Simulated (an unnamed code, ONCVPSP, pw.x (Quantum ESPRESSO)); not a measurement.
**From atom to crystal: ONCV potential for boron (B)**

ONCVPSP 4.0.1.1 (patched build) input, shortened (lines: element, Z, core and valence counts, functional; n l f; lmax; l rc ep ncon nbas qcut; lloc lpopt rc5 dvloc0; l nproj debl; icmod fcfact rcfact), PBE, scalar-relativistic:

```
  B 5.00    1    2        4      upf
    1    0    2.00
    2    0    2.00
    2    1    1.00
    2
    0    1.70    0.00    4    7    4.30
    1    2.50    0.00    3    6    4.60
    2    2.50    0.20    4    8    4.30
    0    5    1.70    0.00
    0    0    1.30
    1    2    0.50
    2    2    1.20
    0    0.00    0.00
```

Crystal test: sc B in pw.x 7.5, no spin, 17³ k-points, Fermi–Dirac smearing 0.01 Ry, cutoffs 75/300 Ry. The lattice is a test structure that the element need not adopt, and mesh and smearing are coarse.

pw.x input:

```
&control
  calculation='scf', prefix='x', pseudo_dir='./', outdir='./tmp', tstress=.true., disk_io='none'
/
&system
  ibrav=0, nat=1, ntyp=1, ecutwfc=75, ecutrho=300, nbnd=8,
  occupations='smearing', smearing='fd', degauss=0.01
/
&electrons
  conv_thr=1e-09, mixing_beta=0.4, electron_maxstep=70
/
ATOMIC_SPECIES
B 1.0 B.UPF
CELL_PARAMETERS angstrom
  1.88717119 0.00000000 0.00000000
  0.00000000 1.88717119 0.00000000
  0.00000000 0.00000000 1.88717119
ATOMIC_POSITIONS crystal
B 0.0000 0.0000 0.0000
K_POINTS automatic
17 17 17 0 0 0
```

```bash
pw.x < B.scf.in > B.scf.out
```

Q: How does the run end?

A: It converges; the pressure is -19.66 GPa against -0.49 GPa from all-electron LAPW. The largest radius (2.50 bohr) exceeds half the bond length (1.78 bohr), so the spheres overlap, which is one possible source of error among others. This is a poor potential for the solid. The log shows:

```
     using ibrav=0 with symmetry is DISCOURAGED, use correct ibrav instead
     lattice parameter (alat)  =       3.5662  a.u.
     unit-cell volume          =      45.3556 (a.u.)^3
     number of electrons       =         3.00
     number of Kohn-Sham states=            8
     kinetic-energy cutoff     =      75.0000  Ry
     charge density cutoff     =     300.0000  Ry
     scf convergence threshold =      1.0E-09
     Exchange-correlation= PBE
     number of k points=   165  Fermi-Dirac smearing, width (Ry)=  0.0100
     iteration #  1     ecut=    75.00 Ry     beta= 0.40
     total energy              =      -5.59726932 Ry
     estimated scf accuracy    <       0.00286569 Ry
     iteration #  2     ecut=    75.00 Ry     beta= 0.40
     total energy              =      -5.59801539 Ry
     estimated scf accuracy    <       0.00105495 Ry
     iteration #  3     ecut=    75.00 Ry     beta= 0.40
     total energy              =      -5.59805838 Ry
     estimated scf accuracy    <       0.00000050 Ry
     iteration #  4     ecut=    75.00 Ry     beta= 0.40
     total energy              =      -5.59805895 Ry
     estimated scf accuracy    <       0.00000023 Ry
     iteration #  5     ecut=    75.00 Ry     beta= 0.40
     total energy              =      -5.59805897 Ry
     estimated scf accuracy    <          5.1E-09 Ry
     iteration #  6     ecut=    75.00 Ry     beta= 0.40
     the Fermi energy is    10.1938 ev
!    total energy              =      -5.59805897 Ry
     estimated scf accuracy    <          2.0E-10 Ry
     smearing contrib. (-TS)   =      -0.00138404 Ry
     The total energy is F=E-TS. E is the sum of the following terms:
     one-electron contribution =       3.63841190 Ry
     hartree contribution      =       0.06442136 Ry
     xc contribution           =      -2.13910930 Ry
     ewald contribution        =      -7.16039889 Ry
     convergence has been achieved in   6 iterations
          total   stress  (Ry/bohr**3)                   (kbar)     P=     -196.62
     Message from routine punch:
     Nothing written, as per user request (disk_io='none')
```

Time and hardware: one of the runs behind this, made with ONCVPSP, took 3.2 s of wall time on one thread of Arm Neoverse N1. Command: `oncvpsp.x < B.dat > B.out`. The host was shared with other jobs.
